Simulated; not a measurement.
# The perfect zigzag graphene nanoribbon (N = 6, H edges), part 2 of 4

Aim: is the zigzag graphene nanoribbon (N = 6, H edges) a metal or a semiconductor?

DFT PBE, plane waves, PAW; relaxation of a wire's period (the session's first sound run).

So far. Step 2 (The relaxed wire): The cell's length comes to 2.464 Å with an absolute moment of 0.86 μB a cell.

## 3. The perfect wire

This step: DFT PBE, plane waves, PAW; bands of a perfect wire.

At the relaxed period the bands are computed along the axis; those that cross an energy going forward count the channels that a perfect wire would open there.

input.yaml reads:

```yaml
crystal:
  lattice:
    - [20.5, 0.0, 0.0]
    - [0.0, 7.0, 0.0]
    - [0.0, 0.0, 2.4639059866]
  atoms:
    - { symbol: H, position: [0.16933243, 0.5, 0.0] }
    - { symbol: C, position: [0.22260415, 0.5, 0.0], spin: 0.16 }
    - { symbol: C, position: [0.360713706, 0.5, 0.0] }
    - { symbol: C, position: [0.43052646, 0.5, 0.0] }
    - { symbol: C, position: [0.569473531, 0.5, 0.0] }
    - { symbol: C, position: [0.639286285, 0.5, 0.0] }
    - { symbol: C, position: [0.777395859, 0.5, 0.0], spin: -0.16 }
    - { symbol: H, position: [0.830667592, 0.5, 0.0] }
    - { symbol: C, position: [0.255851569, 0.5, 0.5], spin: -0.07 }
    - { symbol: C, position: [0.326234739, 0.5, 0.5], spin: 0.09 }
    - { symbol: C, position: [0.465135652, 0.5, 0.5] }
    - { symbol: C, position: [0.534864338, 0.5, 0.5] }
    - { symbol: C, position: [0.673765256, 0.5, 0.5], spin: -0.09 }
    - { symbol: C, position: [0.744148434, 0.5, 0.5], spin: 0.07 }
magnetization:
  spin_polarized: true
kpoints:
  mp_grid: { grid: [1, 1, 33] }
  band_path: { path: ["Γ", Z], npoints: 50 }
scf:
  occupations: { method: fermi_dirac, width: 0.05 }
hamiltonian:
  xc: pbe
output:
  dos: { e_range: [-5, 4] }
  write_potential: true
  write_density: true
  volumetric_format: npy
  elf: true
```

Launch:

```bash
> dft run input.yaml --threads 8 --pin off --max-ram 16384MiB --backend cpu --events-out ev --progress --plain --runs-dir out
```

Numbers of over 12 decimals in the logs are rounded to 6 here.

Log:

```text
[...]
Crystal: 14 atoms, lattice volume = 353.571 Å³
Basis set: ecut = 420 eV, 6895 PW (Γ)
Bands: 40, of which v1, the nominal top of the filled ones, is band 25 counted from 1 (24 counted from 0)
Symmetry: 4 space group operations
[...]
k-points: 17 of 33
[...]
Starting moments: Σ|m| = 0.64 μB on 6 of 14 sites
[...]
SCF iter   1: F=—  HF=-3050.513574 eV  |F-HF|=—  |Δ(HF+E_count)|=         —  Δρ=3.79e-2 (↑3.79e-2 ↓3.79e-2)  dr2=1.98e1  dr2_m=1.23e-2  M=-0.000 μB ∫|m|=0.421 μB  β_m=0.30  ethr=3.10e-3  ⟨swp⟩=7.5  Hψ=6972  notcnv=0  defer=85
[...]
spin=Collinear: LDOS preconditioning applied to the charge; magnetization (m = ρ↑ − ρ↓) channel mixes plain (no charge-response kernel on spin).
SCF iter   2: F=—  HF=-3045.479829 eV  |F-HF|=—  |Δ(HF+E_count)|=    5.03e0  Δρ=2.40e-2 (↑2.40e-2 ↓2.40e-2)  dr2=7.80e0  dr2_m=1.01e-2  M=-0.000 μB ∫|m|=0.472 μB  β_m=0.30  ethr=3.10e-3  ⟨swp⟩=2.9  Hψ=2845  notcnv=0  defer=270
[...]
spin-set hold released at iteration 2 (site moments show no strong build): the magnetisation degrees of freedom join the quasi-Newton model from the next iteration; the mixer history was kept
SCF iter   3: F=—  HF=-3042.500567 eV  |F-HF|=—  |Δ(HF+E_count)|=    2.98e0  Δρ=5.45e-3 (↑5.45e-3 ↓5.44e-3)  dr2=2.14e-1  dr2_m=8.45e-3  M=-0.000 μB ∫|m|=0.532 μB  β_m=0.30  ethr=3.10e-3  ⟨swp⟩=4.5  Hψ=2712  notcnv=0  defer=270
[...]
SCF iter  18: F=-3042.613139 eV  HF=-3042.613139 eV  |F-HF|=8.76e-10  |Δ(HF+E_count)|=  3.62e-10  Δρ=2.37e-7 (↑2.28e-7 ↓2.37e-7)  dr2=1.15e-9  dr2_m=1.09e-10  M=0.000 μB ∫|m|=0.864 μB  ethr=3.70e-12  ⟨swp⟩=4.7  Hψ=3696  notcnv=0
SCF 1 converged in 18 iterations: F = -3042.613139 eV  dr2 = 1.15e-9
[...]
WARN: The output density's exchange-correlation potential varies sharply where the density is thin. Do not read a vacuum level from v_tot or v_xc, or from such a field of the output density. On a cell that repeats whose density bears no net charge and no dipole along the vacuum's axis use v_es (v_loc + v_h of the components); under efield.dipole_correction with no amplitude use v_es + v_field, which holds any externa [...]
NSCF: frozen V_eff on 51 k-points
SCF converged after 18 iterations
Magnetization: 0.0000 μB (25.0000 up, 25.0000 down)
Absolute magnetization: 0.8635 μB (∫|ρ↑−ρ↓|, with the PAW one-centre terms)
[...]
Per-site moments (μB) at R_I (Å): [(-0.00210081, 0.450479), (0.054449, 0.450479), (-0.012270, 0.585881), (0.012406, 0.586430), (-0.012407, 0.586430), (0.012270, 0.585881), (-0.054449, 0.450479), (0.00210081, 0.450479), (-0.022820, 0.580768), (0.029301, 0.585881), (-0.00922095, 0.586430), (0.00922096, 0.586430), (-0.029301, 0.585881), (0.022820, 0.580768)]
Free energy (F): -3042.613139 eV
[...]
Internal energy: -3042.611876 eV  (E = F + TS)
E sigma→0 (E₀):  -3042.612507 eV
Entropy (-TS):   -0.001263 eV (-0.090 meV/atom)
Fermi energy:    -0.612950 eV
[...]
--- Band table (eV; the first three rows and the last of 34) ---
  k-point 0 ↑: bands = [... 21 lower, -4.4496, -3.8420, -3.8123, -3.4181, 1.7449, 2.2171, 2.5335, 2.6638, ... 11 higher]
  k-point 1 ↑: bands = [... 21 lower, -4.5154, -3.9068, -3.8357, -3.3986, 1.7413, 2.2374, 2.5551, 2.6849, ... 11 higher]
  k-point 2 ↑: bands = [... 21 lower, -4.4585, -4.0925, -3.9082, -3.3401, 1.7283, 2.2983, 2.6197, 2.7479, ... 11 higher]
  k-point 16 ↓: bands = [... 21 lower, -2.9009, -2.8800, -2.8044, -1.0576, -0.3341, 1.3379, 1.3772, 1.7863, ... 11 higher]
```

Run time: 31 s. Hardware: 8 threads of Arm Neoverse V1, shared host; peak memory 1.4 GiB.

The column dr2 measures how far the density is from self-consistency, as an energy; F and HF (Harris–Foulkes) agree once it is small.

This step gave:

```
band gap : 0.476 eV
```

The electronic bands at the labelled points (eV, zero at the Fermi level):

| point | up 24 | up 25 | up 26 | up 27 | down 24 | down 25 | down 26 | down 27 |
| --- | --- | --- | --- | --- | --- | --- | --- | --- |
| Γ | -3.20 | -2.81 | 2.36 | 2.83 | -3.20 | -2.81 | 2.36 | 2.83 |
| halfway | -2.68 | -1.51 | 1.64 | 2.92 | -2.68 | -1.51 | 1.64 | 2.92 |
| Z | -2.24 | -0.45 | 0.28 | 1.92 | -2.24 | -0.45 | 0.28 | 1.92 |

Spin density in the ca plane at fractional y = 0.500, with atoms of H and C within 0.2 Å of it.

Values in units of 1e-2 e/Å³, 24 rows by 13 columns, each cell a mean:
```
 0.0  0.0  0.0  0.0  0.0  0.0  0.0  0.0  0.0  0.0  0.0  0.0  0.0
 0.0  0.0  0.0  0.0  0.0  0.0  0.0  0.0  0.0  0.0  0.0  0.0  0.0
 0.0  0.0  0.0  0.0  0.0  0.0  0.0  0.0  0.0  0.0  0.0  0.0  0.0
 0.7  0.5  0.3  0.2  0.1  0.0  0.0  0.0  0.0  0.1  0.2  0.3  0.5
-1.5 -0.9 -0.3 -0.1  0.0  0.1  0.1  0.1  0.1  0.0 -0.1 -0.3 -0.9
-8.4 -5.2 -1.4 -0.1  0.6  1.2  1.7  1.7  1.2  0.6 -0.1 -1.4 -5.2
-0.1  0.0  0.1  0.3  0.6  0.9  1.3  1.3  0.9  0.6  0.3  0.1  0.0
 0.1  0.1  0.1 -0.1 -0.3 -1.0 -2.5 -2.5 -1.0 -0.3 -0.1  0.1  0.1
 1.3  1.0  0.5  0.2  0.0 -0.2 -0.4 -0.4 -0.2  0.0  0.2  0.5  1.0
-0.2 -0.1  0.0  0.0  0.0  0.0  0.0  0.0  0.0  0.0  0.0  0.0 -0.1
-1.1 -0.7 -0.2 -0.1  0.1  0.2  0.4  0.4  0.2  0.1 -0.1 -0.2 -0.7
 0.0  0.0  0.0  0.1  0.1  0.3  0.5  0.5  0.3  0.1  0.1  0.0  0.0
 0.1  0.0  0.0 -0.1 -0.2 -0.4 -0.8 -0.8 -0.4 -0.2 -0.1  0.0  0.0
 1.3  0.8  0.3  0.1  0.0 -0.1 -0.2 -0.2 -0.1  0.0  0.1  0.3  0.8
-0.2 -0.2 -0.1 -0.1  0.0  0.0  0.0  0.0  0.0  0.0 -0.1 -0.1 -0.2
-1.2 -0.9 -0.4 -0.2  0.1  0.5  1.2  1.2  0.5  0.1 -0.2 -0.4 -0.9
-0.1 -0.1  0.0  0.1  0.2  0.7  1.7  1.7  0.7  0.2  0.1  0.0 -0.1
 0.3  0.2 -0.1 -0.4 -0.8 -1.4 -2.1 -2.1 -1.4 -0.8 -0.4 -0.1  0.2
 9.6  6.0  1.6  0.3 -0.3 -0.7 -0.9 -0.9 -0.7 -0.3  0.3  1.6  6.0
-0.4 -0.3 -0.1 -0.1 -0.1 -0.1 -0.1 -0.1 -0.1 -0.1 -0.1 -0.1 -0.3
-0.4 -0.3 -0.2 -0.1 -0.1  0.0  0.0  0.0  0.0 -0.1 -0.1 -0.2 -0.3
 0.0  0.0  0.0  0.0  0.0  0.0  0.0  0.0  0.0  0.0  0.0  0.0  0.0
 0.0  0.0  0.0  0.0  0.0  0.0  0.0  0.0  0.0  0.0  0.0  0.0  0.0
 0.0  0.0  0.0  0.0  0.0  0.0  0.0  0.0  0.0  0.0  0.0  0.0  0.0
```
Columns run along c (2.5 Å), rows up along a (20.5 Å). Atoms in or near the plane, at fractional coordinates: H at (0.00, 0.17), C at (0.00, 0.22), C at (0.00, 0.36), C at (0.00, 0.43), C at (0.00, 0.57), C at (0.00, 0.64), C at (0.00, 0.78), H at (0.00, 0.83), C at (0.50, 0.26), C at (0.50, 0.33), C at (0.50, 0.47), C at (0.50, 0.53), C at (0.50, 0.67), C at (0.50, 0.74).

Valence density in the ca plane at fractional y = 0.500, with atoms of H and C within 0.2 Å of it. It is the smooth field of the valence electrons, not physical close to the nuclei.

Ten even steps from '_' (0.0 e/Å³) to '@' (2.0 e/Å³), each cell a mean:
```
__________________________
__________________________
__________________________
--::..________________..::
@@%%++--::..____..::--++%%
%%%%%%%%%%##****##%%%%%%%%
....::==++%%@@@@%%++==::..
----==++##%%@@@@%%##++==--
@@@@%%##**++++++++**##%%@@
@@%%**==::........::==**%%
%%%%%%%%%%##****##%%%%%%%%
....::==**%%@@@@%%**==::..
::--==++##%%@@@@%%##++==--
@@@@%%##**++++++++**##%%@@
@@%%**==::........::==**%%
%%%%%%%%%%##****##%%%%%%%%
..::::==**%%@@@@%%**==::::
----==++##%%@@@@%%##++==--
@@@@%%##**++++++++**##%%@@
@@##==::..________..::==##
....____________________..
__________________________
__________________________
__________________________
```
Columns run along c (2.5 Å), rows up along a (20.5 Å). Atoms in or near the plane, at fractional coordinates: H at (0.00, 0.17), C at (0.00, 0.22), C at (0.00, 0.36), C at (0.00, 0.43), C at (0.00, 0.57), C at (0.00, 0.64), C at (0.00, 0.78), H at (0.00, 0.83), C at (0.50, 0.26), C at (0.50, 0.33), C at (0.50, 0.47), C at (0.50, 0.53), C at (0.50, 0.67), C at (0.50, 0.74).

ELF in the ca plane at fractional y = 0.500, with atoms of H and C within 0.2 Å of it. It is the smooth field of the valence electrons, not physical close to the nuclei.

Ten even steps from '0' (0.00 × 1e-1) to '9' (9.99 × 1e-1), each cell a mean:
```
0000000000000
0000000000000
7753100001357
9999610016999
8887521125788
2478863368874
1235665566532
3356653356653
2367764467763
7775311113577
2478863368874
1235665566532
3356653356653
2367764467763
7775311113577
2478863368874
2235665566532
3356653356653
2367764467763
9998510015899
9998510015899
5542000000245
0000000000000
0000000000000
```
Columns run along c (2.5 Å), rows up along a (20.5 Å). Atoms in or near the plane, at fractional coordinates: H at (0.00, 0.17), C at (0.00, 0.22), C at (0.00, 0.36), C at (0.00, 0.43), C at (0.00, 0.57), C at (0.00, 0.64), C at (0.00, 0.78), H at (0.00, 0.83), C at (0.50, 0.26), C at (0.50, 0.33), C at (0.50, 0.47), C at (0.50, 0.53), C at (0.50, 0.67), C at (0.50, 0.74).

The gap is 0.476 eV, with an absolute moment of 0.86 μB a cell.

## 4. Levels at the same atoms, k-mesh 1×1×25

This step: DFT LDA, plane waves, PAW; bands of a perfect wire at the PBE geometry.

The atoms stay at the PBE geometry and the functional changes. At fixed atoms LDA and the gradient-corrected functionals usually give like bands; this run checks that. Against the first PBE run of this kind, the mesh along the wire has 25 points against 33.

Changes to input.yaml since step 3:

```diff
@@ -23,3 +23,3 @@
 kpoints:
-  mp_grid: { grid: [1, 1, 33] }
+  mp_grid: { grid: [1, 1, 25] }
   band_path: { path: ["Γ", Z], npoints: 50 }
@@ -28,8 +28,2 @@
 hamiltonian:
-  xc: pbe
-output:
-  dos: { e_range: [-5, 4] }
-  write_potential: true
-  write_density: true
-  volumetric_format: npy
-  elf: true
+  xc: lda
```

Log:

```text
[...]
Crystal: 14 atoms, lattice volume = 353.571 Å³
Basis set: ecut = 420 eV, 6895 PW (Γ)
Bands: 40, of which v1, the nominal top of the filled ones, is band 25 counted from 1 (24 counted from 0)
Symmetry: 4 space group operations
[...]
k-points: 13 of 25
[...]
Starting moments: Σ|m| = 0.64 μB on 6 of 14 sites
[...]
SCF iter   1: F=—  HF=-2954.357630 eV  |F-HF|=—  |Δ(HF+E_count)|=         —  Δρ=3.85e-2 (↑3.85e-2 ↓3.85e-2)  dr2=2.04e1  dr2_m=1.10e-2  M=-0.000 μB ∫|m|=0.385 μB  β_m=0.30  ethr=3.10e-3  ⟨swp⟩=7.4  Hψ=5399  notcnv=0  defer=76
[...]
SCF iter  17: F=-2945.870079 eV  HF=-2945.870079 eV  |F-HF|=1.18e-11  |Δ(HF+E_count)|=   2.02e-9  Δρ=4.92e-8 (↑4.92e-8 ↓2.88e-8)  dr2=1.57e-11  dr2_m=2.04e-12  M=-0.000 μB ∫|m|=0.644 μB  ethr=1.00e-12  ⟨swp⟩=2.0  Hψ=3112  notcnv=0
SCF 1 converged in 17 iterations: F = -2945.870079 eV  dr2 = 1.57e-11
[...]
SCF converged after 17 iterations
Magnetization: -0.0000 μB (25.0000 up, 25.0000 down)
Absolute magnetization: 0.6445 μB (∫|ρ↑−ρ↓|, with the PAW one-centre terms)
[...]
Per-site moments (μB) at R_I (Å): [(-0.00116685, 0.450479), (0.046176, 0.450479), (-0.00648546, 0.585881), (0.00734782, 0.586430), (-0.00734783, 0.586430), (0.00648548, 0.585881), (-0.046176, 0.450479), (0.00116685, 0.450479), (-0.013189, 0.580768), (0.021176, 0.585881), (-0.00476013, 0.586430), (0.00476014, 0.586430), (-0.021176, 0.585881), (0.013189, 0.580768)]
Free energy (F): -2945.870079 eV
[...]
Internal energy: -2945.863272 eV  (E = F + TS)
E sigma→0 (E₀):  -2945.866676 eV
Entropy (-TS):   -0.006807 eV (-0.486 meV/atom)
Fermi energy:    -0.893928 eV
[...]
--- Band table (eV; the first three rows and the last of 26) ---
  k-point 0 ↑: bands = [... 21 lower, -4.6865, -4.0860, -4.0350, -3.6778, 1.4335, 2.1962, 2.4537, 2.6012, ... 11 higher]
  k-point 1 ↑: bands = [... 21 lower, -4.7628, -4.1958, -4.0768, -3.6439, 1.4280, 2.2317, 2.4903, 2.6378, ... 11 higher]
  k-point 2 ↑: bands = [... 21 lower, -4.6637, -4.4974, -4.2063, -3.5422, 1.4067, 2.3377, 2.6004, 2.7334, ... 11 higher]
  k-point 12 ↓: bands = [... 21 lower, -3.1545, -3.0929, -3.0257, -1.1754, -0.7406, 1.0421, 1.0587, 1.4328, ... 11 higher]
```

The job ended after 25 s (8 threads; peak memory 1.3 GiB; 3.2 min of CPU time).

This step gave:

- energy at zero smearing: -2945.8667 eV
- absolute moment: 0.6445 μB
- band gap: 0.268 eV

The electronic bands at the labelled points (eV, zero at the Fermi level):

| point | up 24 | up 25 | up 26 | up 27 | down 24 | down 25 | down 26 | down 27 |
| --- | --- | --- | --- | --- | --- | --- | --- | --- |
| Γ | -3.14 | -2.78 | 2.33 | 3.09 | -3.14 | -2.78 | 2.33 | 3.09 |
| halfway | -2.66 | -1.49 | 1.65 | 2.92 | -2.66 | -1.49 | 1.65 | 2.92 |
| Z | -2.21 | -0.29 | 0.15 | 1.90 | -2.21 | -0.29 | 0.15 | 1.90 |

The gap is 0.268 eV, against 0.476 eV under PBE at the relaxed period, with an absolute moment of 0.64 μB a cell.

## 5. Levels at the same atoms, k-mesh 1×1×25 (run 2)

This step: DFT PBEsol, plane waves, PAW; bands of a perfect wire at the PBE geometry.

The atoms stay at the PBE geometry and the functional changes. At fixed atoms LDA and the gradient-corrected functionals usually give like bands; this run checks that. Against the first PBE run of this kind, the mesh along the wire has 25 points against 33.

Changes to input.yaml since step 4:

```diff
@@ -28,2 +28,2 @@
 hamiltonian:
-  xc: lda
+  xc: pbesol
```

Log:

```text
[...]
Crystal: 14 atoms, lattice volume = 353.571 Å³
Basis set: ecut = 420 eV, 6895 PW (Γ)
Bands: 40, of which v1, the nominal top of the filled ones, is band 25 counted from 1 (24 counted from 0)
Symmetry: 4 space group operations
[...]
k-points: 13 of 25
[...]
Starting moments: Σ|m| = 0.64 μB on 6 of 14 sites
[...]
k-point 0 ↑: bands = [... 21 lower, -4.4627, -3.8531, -3.8154, -3.4749, 1.6734, 2.2742, 2.6230, 2.7537, ... 11 higher]
  k-point 1 ↑: bands = [... 21 lower, -4.5639, -3.9653, -3.8571, -3.4408, 1.6673, 2.3095, 2.6607, 2.7904, ... 11 higher]
  k-point 2 ↑: bands = [... 21 lower, -4.4647, -4.2732, -3.9872, -3.3390, 1.6445, 2.4151, 2.7738, 2.8997, ... 11 higher]
  k-point 12 ↓: bands = [... 21 lower, -2.9540, -2.8868, -2.8235, -1.0665, -0.4368, 1.2720, 1.2891, 1.6580, ... 11 higher]
[key lines of the parts left out:]
SCF converged after 16 iterations
Magnetization: 0.0000 μB (25.0000 up, 25.0000 down)
Free energy (F): -2990.942106 eV
Fermi energy:    -0.675254 eV
```

Run time: 24 s. Hardware: 8 threads; peak memory 1.3 GiB.

The gap is 0.415 eV, against 0.476 eV under PBE at the relaxed period, with an absolute moment of 0.79 μB a cell.

## 6. Another level of theory, cutoff 500 eV, k-mesh 1×1×25

This step: DFT r2SCAN, plane waves, PAW; bands of a perfect wire at the PBE geometry.

The atoms stay at the PBE geometry and the functional changes. r2SCAN also reads the kinetic-energy density; it often gives larger moments and wider gaps than PBE, at a higher cost. Against the first PBE run of this kind, the cutoff is 500 eV against 420 and the mesh along the wire has 25 points against 33.

Changes to input.yaml since step 5:

```diff
@@ -28,2 +28,2 @@
 hamiltonian:
-  xc: pbesol
+  xc: r2scan
```

Log:

```text
[...]
Crystal: 14 atoms, lattice volume = 353.571 Å³
Basis set: ecut = 500 eV, 9047 PW (Γ), exchange–correlation on 600×216×72 points (64 copies of the dense FFT grid, shifted against one another)
Bands: 40, of which v1, the nominal top of the filled ones, is band 25 counted from 1 (24 counted from 0)
Symmetry: 4 space group operations
[...]
k-points: 13 of 25
[...]
k-point 0 ↑: bands = [... 21 lower, -4.7276, -4.0780, -4.0461, -3.6036, 1.9337, 2.7262, 2.9987, 3.1730, ... 11 higher]
  k-point 1 ↑: bands = [... 21 lower, -4.7581, -4.1976, -4.0894, -3.5677, 1.9259, 2.7631, 3.0365, 3.2111, ... 11 higher]
  k-point 2 ↑: bands = [... 21 lower, -4.6536, -4.5242, -4.2250, -3.4602, 1.8986, 2.8735, 3.1500, 3.3252, ... 11 higher]
  k-point 12 ↓: bands = [... 21 lower, -3.0565, -2.9717, -2.9187, -1.4477, 0.0599, 1.4877, 1.5109, 1.8827, ... 11 higher]
[key lines of the parts left out:]
SCF converged after 21 iterations
Magnetization: -0.0000 μB (25.0000 up, 25.0000 down)
Free energy (F): -3051.251362 eV
Fermi energy:    -0.576076 eV
```

It took 58 s on 8 threads; peak memory 2.1 GiB; 7.7 min of CPU time.

The electronic bands at the labelled points (eV, zero at the Fermi level):

| point | up 24 | up 25 | up 26 | up 27 | down 24 | down 25 | down 26 | down 27 |
| --- | --- | --- | --- | --- | --- | --- | --- | --- |
| Γ | -3.47 | -3.03 | 2.51 | 3.30 | -3.47 | -3.03 | 2.51 | 3.30 |
| halfway | -2.91 | -1.66 | 1.75 | 3.12 | -2.91 | -1.66 | 1.75 | 3.12 |
| Z | -2.43 | -0.89 | 0.64 | 2.03 | -2.43 | -0.89 | 0.64 | 2.03 |

The gap is 1.02 eV, against 0.476 eV under PBE at the relaxed period, with an absolute moment of 1.56 μB a cell.

[end of part 2 of 4]

[Logs are printed without paths, hosts, clocks, repeated set-up lines and the standing remarks that a program may print on its own settings, such as how far it seeks lower states.]

[Hosts, paths, dates, database ids (printed as entryN), source tags and the programs' standing remarks are cut or masked in the printed files.]
